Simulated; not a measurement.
# Equation of state of thallium, diamond

The calculation used an electronic-structure code, DFT, RPBE, plane waves (420 eV) with PAW, scalar-relativistic. The PAW files were generated under PBE, with cores re-solved for the functional.

The cell is scaled uniformly from the relaxed one, with fractional coordinates and shape fixed. Energies are extrapolated to zero smearing, pressures are those at the given smearing. Magnetic state: spin not included.

| V (Å³/atom) | E − E₀ (meV/atom) | P (GPa) |
| --- | --- | --- |
| 43.358 | 29.3 | 1.85 |
| 45.329 | 11.8 | 1.09 |
| 47.300 | 2.7 | 0.50 |
| 49.271 | 0.0 | 0.04 |
| 51.242 | 2.4 | -0.32 |
| 53.213 | 8.7 | -0.60 |
| 55.183 | 18.1 | -0.81 |

(1) Fit a third-order Birch-Murnaghan equation.

Results:

(1) V₀ = 49.25 Å³/atom, B₀ = 10.2 GPa, B₀′ = 5.2.

Timing: 7 timed runs behind this (RPBE equation of state; inputs of 2 atoms) took 1.3 to 1.9 s of wall time each (median 1.4 s), on 2 threads (processor not recorded). The program was a development build.
